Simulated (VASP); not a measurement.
# Rh: convergence, transport in the constant relaxation-time approximation

Rh, Fm-3m (no. 225), 1 atom in the cell. LDA, Boltzmann transport, constant relaxation time; PAW potentials Rh_pv (LDA set). VASP 6.6.1.

Wanted: conductivity at 300 K within 3 %; Seebeck coefficient at 300 K within 1.5 uV/K.

POSCAR:
```
Rh
1.0
    0.0000000000      1.8978500000      1.8978500000
    1.8978500000      0.0000000000      1.8978500000
    1.8978500000      1.8978500000      0.0000000000
Rh
1
Direct
    0.0000000000      0.0000000000      0.0000000000
```

The series start from Dense mesh (KPOINTS_ELPH): 29x29x29; TRANSPORT_NEDOS and ELPH_FERMI_NEDOS together: 501; Mesh of the SCF: 16x16x16; Cutoff ENCUT (eV): 400; ELPH_NBANDS: 11 over half the electrons; ELPH_ISMEAR: -24; PREC: Accurate; KPAR: 4. Each series keeps the choices made before it, and each single choice may use up half of a tolerance.

## Dense mesh (KPOINTS_ELPH)

| Dense mesh (KPOINTS_ELPH) | Conductivity at 300 K (S/m) | Seebeck coefficient at 300 K (uV/K) | SCF iterations |
|---|---|---|---|
| 12x12x12 | 1.74e7 | 4.2 | 12 |
| 20x20x20 | 2.01e7 | -4.8 | 12 |
| 29x29x29 | 2.05e7 | 0.7 | 12 |
| 41x41x41 | 2.07e7 | 1.4 | 12 |
| 58x58x58 (reference) | 2.08e7 | 0.2 | 12 |

Chosen: 58x58x58; the next looser run is off by more than half of the tolerance, so convergence isn't shown beyond this value.

## TRANSPORT_NEDOS and ELPH_FERMI_NEDOS together

| TRANSPORT_NEDOS and ELPH_FERMI_NEDOS together | Conductivity at 300 K (S/m) | Seebeck coefficient at 300 K (uV/K) | SCF iterations |
|---|---|---|---|
| 51 | 2.08e7 | 0.1 | 12 |
| 201 | 2.08e7 | 0.2 | 12 |
| 501 | 2.08e7 | 0.2 | 12 |
| 2001 | 2.08e7 | 0.2 | 12 |
| 5001 (reference) | 2.08e7 | 0.2 | 12 |

Chosen: 51, the loosest value from which every tighter one stays within half of the tolerance.

## Mesh of the SCF

| Mesh of the SCF | Conductivity at 300 K (S/m) | Seebeck coefficient at 300 K (uV/K) | SCF iterations |
|---|---|---|---|
| 6x6x6 | 2.08e7 | 0.2 | 11 |
| 10x10x10 | 2.08e7 | 0.2 | 12 |
| 16x16x16 | 2.08e7 | 0.1 | 12 |
| 23x23x23 (reference) | 2.08e7 | 0.1 | 12 |

Chosen: 6x6x6.

## Cutoff ENCUT (eV)

| Cutoff ENCUT (eV) | Conductivity at 300 K (S/m) | Seebeck coefficient at 300 K (uV/K) | SCF iterations | Time (s) |
|---|---|---|---|---|
| 300 | 2.08e7 | 0.2 | 12 | 55 |
| 320 | 2.09e7 | 0.2 | 12 | 54 |
| 400 (reference) | 2.08e7 | 0.2 | 11 | 119 |

Chosen: 300.

## ELPH_NBANDS

| ELPH_NBANDS | Conductivity at 300 K (S/m) | Seebeck coefficient at 300 K (uV/K) | SCF iterations | Time (s) |
|---|---|---|---|---|
| 5 over half the electrons | 2.08e7 | 0.2 | 12 | 41 |
| 7 over half the electrons | 2.08e7 | 0.2 | 12 | 44 |
| 11 over half the electrons | 2.08e7 | 0.2 | 12 | 55 |
| 19 over half the electrons (reference) | 2.08e7 | 0.2 | 12 | 66 |

Chosen: 5 over half the electrons.

## ELPH_ISMEAR

| ELPH_ISMEAR | Conductivity at 300 K (S/m) | Seebeck coefficient at 300 K (uV/K) | SCF iterations | Time (s) |
|---|---|---|---|---|
| -24 | 2.08e7 | 0.2 | 12 | 41 |
| -15 | 2.08e7 | 0.2 | 12 | 53 |
| 0 | 2.09e7 | 0.2 | 12 | 43 |

Chosen: -24; no other choice that stays within half of the tolerance saves 30 % of the time.

## PREC

| PREC | Conductivity at 300 K (S/m) | Seebeck coefficient at 300 K (uV/K) | SCF iterations | Time (s) |
|---|---|---|---|---|
| Accurate | 2.08e7 | 0.2 | 12 | 41 |
| Normal | 2.08e7 | 0.2 | 12 | 35 |

Chosen: Accurate.

## KPAR

| KPAR | Conductivity at 300 K (S/m) | Seebeck coefficient at 300 K (uV/K) | SCF iterations | Time (s) |
|---|---|---|---|---|
| 4 | 2.08e7 | 0.2 | 12 | 41 |
| 1 | 2.08e7 | 0.2 | 12 | 51 |

Chosen: 4.

## All choices together

| Input | Conductivity at 300 K (S/m) | Seebeck coefficient at 300 K (uV/K) |
|---|---|---|
| defaults, no KPOINTS_ELPH (naive) | 2.37e7 | 21.0 |
| chosen settings | 2.08e7 | 0.2 |
| reference settings throughout | 2.08e7 | 0.2 |

The chosen settings stay within the tolerance of the reference run, but the reference itself isn't shown to be converged in: Dense mesh (KPOINTS_ELPH).

## The input

INCAR:
```
SYSTEM = Rh
PREC = Accurate
ENCUT = 300
EDIFF = 1E-8
LREAL = .False.
LASPH = .True.
LWAVE = .False.
LCHARG = .False.
ALGO = Normal
NELM = 100
ISMEAR = 1
SIGMA = 0.1
GGA = CA
ELPH_MODE = TRANSPORT
ELPH_SCATTERING_APPROX = CRTA
TRANSPORT_RELAXATION_TIME = 1E-14
ELPH_ISMEAR = -24
ELPH_SELFEN_TEMPS = 300 500 700 900
ELPH_SELFEN_CARRIER_DEN = 0.0
TRANSPORT_NEDOS = 51
KPAR = 4
ELPH_FERMI_NEDOS = 51
ELPH_NBANDS = 12
```

KPOINTS:
```
Automatic mesh
0
Gamma
  6 6 6
  0 0 0
```

KPOINTS_ELPH:
```
Automatic mesh
0
Gamma
  58 58 58
  0 0 0
```

Commands:
```
cat potpaw_LDA.64/Rh_pv/POTCAR > POTCAR
mpirun -np 4 vasp_std > vasp.out
```

Limits: Conductivity and heat conductivity scale with the typed relaxation time, here the same at all temperatures, so the change of scattering with temperature is missing.

The chosen input took VASP 6.6.1 41 s on 4 cores (Intel Xeon Platinum 8259CL @ 2.50GHz (Skylake/Cascade Lake)), a shared host.

## An input that fails: transport mesh far too coarse

It runs to its end, but against the unchanged starting input it is off by 213 % in the conductivity at 300 K, 19.9 uV/K in the Seebeck coefficient at 300 K.

Dense mesh (KPOINTS_ELPH): 29 × 29 × 29 becomes 3 × 3 × 3.

Changes against the starting input:
```
(KPOINTS_ELPH)
-  29 29 29
+  3 3 3
```
